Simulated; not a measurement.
This input for ZrC in the PbO-type structure was spoiled on purpose:

```yaml
crystal:
  lattice:
    - [4.2425692316, 0.0, 0.0]
    - [0.0, 4.2425692316, 0.0]
    - [0.0, 0.0, 3.1123587551]
  atoms:
    - { symbol: Zr, position: [0.5, 0.0, 0.2282707802] }
    - { symbol: Zr, position: [0.0, 0.5, 0.7717292198] }
    - { symbol: C, position: [0.0, 0.0, 0.0] }
    - { symbol: C, position: [0.5, 0.5, 0.0] }
basis:
  ecutwfc: 420
  ecutrho_ratio: 4
kpoints:
  mp_grid: { grid: [8, 8, 12] }
hamiltonian:
  xc: pbe
  hubbard: { sites: [{ species: Zr, l: d, u_eff: 40.0 }] }
scf:
  occupations: { method: gaussian, width: 0.05 }
  max_iter: 75
output:
  forces: true
  stress: true
```

Launched as:
```sh
dft run input.yaml --threads 2 --pin off --max-ram 2662MiB --backend cpu --events-out ev --progress --plain --runs-dir out
```

Task: What is wrong with it?

Result: An enormous U. Against the sound input: hamiltonian.hubbard: {"sites": [{"species": "Zr", "l": "d", "u_eff": 40.0}]} (the cap on iterations is only a precaution).

What the program printed:

```
SCF iter   1: F=—  HF=-8828.960923 eV  |F-HF|=—  |Δ(HF+E_count)|=         —  Δρ=2.46e-1  dr2=5.40e1  ethr=3.10e-3  ⟨swp⟩=7.4  Hψ=11993  notcnv=0
SCF iter   2: F=—  HF=-8817.723290 eV  |F-HF|=—  |Δ(HF+E_count)|=    1.12e1  Δρ=1.07e-1  dr2=5.21e0  ethr=3.10e-3  ⟨swp⟩=6.0  Hψ=8550  notcnv=0
SCF iter   3: F=—  HF=-8817.682218 eV  |F-HF|=—  |Δ(HF+E_count)|=   4.11e-2  Δρ=3.31e-2  dr2=4.57e-1  ethr=3.10e-3  ⟨swp⟩=4.5  Hψ=6306  notcnv=0  defer=7
SCF iter   4: F=—  HF=-8818.738019 eV  |F-HF|=—  |Δ(HF+E_count)|=    1.06e0  Δρ=6.75e-3  dr2=3.52e-2  ethr=1.43e-3  ⟨swp⟩=5.5  Hψ=6380  notcnv=0  defer=5
SCF iter   5: F=—  HF=-8818.765710 eV  |F-HF|=—  |Δ(HF+E_count)|=   2.77e-2  Δρ=3.61e-3  dr2=7.34e-3  ethr=1.10e-4  ⟨swp⟩=3.6  Hψ=5083  notcnv=0  defer=3
SCF iter   6: F=—  HF=-8818.768928 eV  |F-HF|=—  |Δ(HF+E_count)|=   3.22e-3  Δρ=8.35e-4  dr2=4.97e-4  ethr=2.29e-5  ⟨swp⟩=3.9  Hψ=5287  notcnv=0  defer=2
SCF iter   7: F=—  HF=-8818.769518 eV  |F-HF|=—  |Δ(HF+E_count)|=   5.90e-4  Δρ=2.63e-4  dr2=3.52e-5  ethr=1.55e-6  ⟨swp⟩=4.1  Hψ=5071  notcnv=0  defer=2
SCF iter   8: F=—  HF=-8818.769835 eV  |F-HF|=—  |Δ(HF+E_count)|=   3.17e-4  Δρ=2.32e-4  dr2=3.68e-5  ethr=1.10e-7  ⟨swp⟩=4.3  Hψ=5301  notcnv=0  defer=2
SCF iter   9: F=—  HF=-8818.769844 eV  |F-HF|=—  |Δ(HF+E_count)|=   9.22e-6  Δρ=5.60e-5  dr2=2.13e-6  ethr=1.10e-7  ⟨swp⟩=4.1  Hψ=4808  notcnv=0  defer=2
SCF iter  10: F=-8818.769843 eV  HF=-8818.769843 eV  |F-HF|=1.65e-9  |Δ(HF+E_count)|=   5.63e-7  Δρ=3.56e-6  dr2=7.59e-9  ethr=3.13e-10  ⟨swp⟩=6.1  Hψ=12899  notcnv=0
```

```
SCF 1 converged in 10 iterations: F = -8818.769843 eV  dr2 = 7.59e-9
SCF converged after 10 iterations
Free energy (F): -8818.769843 eV
E sigma→0 (E₀):  -8818.769588 eV
Entropy (-TS):   -0.000512 eV (-0.128 meV/atom)
Fermi energy:    19.537291 eV
--- Forces (eV/Å), atoms counted from 1 ---
  atom   1  Zr     0.00000000     0.00000000     4.22002136
  atom   2  Zr     0.00000000     0.00000000    -4.22002136
  atom   3  C      0.00000000     0.00000000     0.00000000
  atom   4  C      0.00000000     0.00000000     0.00000000
--- Stress (GPa, compression-positive) ---
      129.671817       0.000000       0.000000
        0.000000     129.671817       0.000000
        0.000000       0.000000     138.582468
  P = ⅓ Tr σ = 132.6420 GPa (1326.420 kbar)
```

The run converged all the same; its pressure of 133 GPa shows the fault against the sound run's. Cost: 7.6 s on 2 threads of Arm Neoverse V2 (shared host), peak memory 0.48 GiB. The run before the change (PBE, 420 eV, 8×8×12 mesh) gave:

| run | P (GPa) | gap on the mesh (eV) | cell moment (μB) | largest force component (eV/Å) |
| --- | --- | --- | --- | --- |
| sound | 0.0 | metal | – | 0.000 |
| spoiled | 132.6 | metal | – | 4.220 |

This is a trial structure; measured cells of the compound in the Crystallography Open Database are in space group Fm-3m (rock salt).
